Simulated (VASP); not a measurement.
# Settings for SiC: RPA pressure from two volumes

SiC, F-43m (no. 216), 2 atoms in the cell. PBE, RPA total energies; PAW potentials Si_GW, C_GW (PBE set). VASP 6.6.1.

Wanted: pressure from correlation alone within 0.3 GPa.

Long-wave limit: k.p perturbation theory (LOPTICS); k mesh of the exchange step: 6 × 6 × 6; Volumes (share of the given one): 0.97, 1.03.

## k mesh of the correlation step

| k mesh of the correlation step | Pressure from correlation alone (GPa) |
|---|---|
| 2x2x2 | 1.89 |
| 3x3x3 | 2.48 |
| 4x4x4 | 2.16 |
| 5x5x5 (reference) | 2.22 |

## Question

The rows run from the loosest to the tightest. For each series: choose the loosest value from which every tighter one stays within the tolerance.

## Answer

- k mesh of the correlation step: 3x3x3

## The input

INCAR.step1:
```
  ALGO = Normal
  EDIFF = 1E-8
  ENCUT = 500
  GGA = PE
  ISMEAR = 0
  KPAR = 4
  LASPH = True
  LCHARG = False
  LREAL = False
  LWAVE = True
  PREC = Accurate
  SIGMA = 0.05
```

INCAR.step2, as INCAR.step1 but for:
```
- ALGO = Normal
- LWAVE = True
+ AEXX = 1.0
+ AGGAC = 0.0
+ ALDAC = 0.0
+ ALGO = Eigenval
+ HFRCUT = -1
+ LHFCALC = True
+ LWAVE = False
+ NELM = 1
+ PRECFOCK = Fast
```

INCAR.step3:
```
  ALGO = ACFDT
  EDIFF = 1E-8
  ENCUT = 500
  GGA = PE
  ISMEAR = 0
  LASPH = True
  LCHARG = False
  LOPTICS = True
  LREAL = False
  LWAVE = False
  NOMEGA = 12
  PREC = Accurate
  PRECFOCK = Fast
  SIGMA = 0.05
```

KPOINTS.step1:
```
k-points
0
Gamma
  6 6 6
```

KPOINTS.step3:
```
Automatic mesh
0
Gamma
  3 3 3
  0 0 0
```

POSCAR.step1:
```
SiC
1.0
    0.0000000000      2.1569883941      2.1569883941
    2.1569883941      0.0000000000      2.1569883941
    2.1569883941      2.1569883941      0.0000000000
Si C
1 1
Direct
    0.0000000000      0.0000000000      0.0000000000
    0.7500000000      0.7500000000      0.7500000000
```

POSCAR.step4:
```
SiC
1.0
    0.0000000000      2.2005756606      2.2005756606
    2.2005756606      0.0000000000      2.2005756606
    2.2005756606      2.2005756606      0.0000000000
Si C
1 1
Direct
    0.0000000000      0.0000000000      0.0000000000
    0.7500000000      0.7500000000      0.7500000000
```

Commands (each step's output is kept before the next begins):
```
cat potpaw_PBE.64/Si_GW/POTCAR potpaw_PBE.64/C_GW/POTCAR > POTCAR
cp INCAR.step1 INCAR
cp KPOINTS.step1 KPOINTS
cp POSCAR.step1 POSCAR
mpirun -np 4 vasp_std > vasp.out
cp INCAR.step2 INCAR
mpirun -np 4 vasp_std > vasp.out
rm WAVECAR CHG
cp INCAR.step3 INCAR
cp KPOINTS.step3 KPOINTS
mpirun -np 4 vasp_std > vasp.out
rm WAVECAR CHG
cp INCAR.step1 INCAR
cp KPOINTS.step1 KPOINTS
cp POSCAR.step4 POSCAR
mpirun -np 4 vasp_std > vasp.out
cp INCAR.step2 INCAR
mpirun -np 4 vasp_std > vasp.out
rm WAVECAR CHG
cp INCAR.step3 INCAR
cp KPOINTS.step3 KPOINTS
mpirun -np 4 vasp_std > vasp.out
```

The chosen input took VASP 6.6.1 64 s on 4 cores (Intel Xeon Platinum 8488C (Sapphire Rapids)), a shared host.
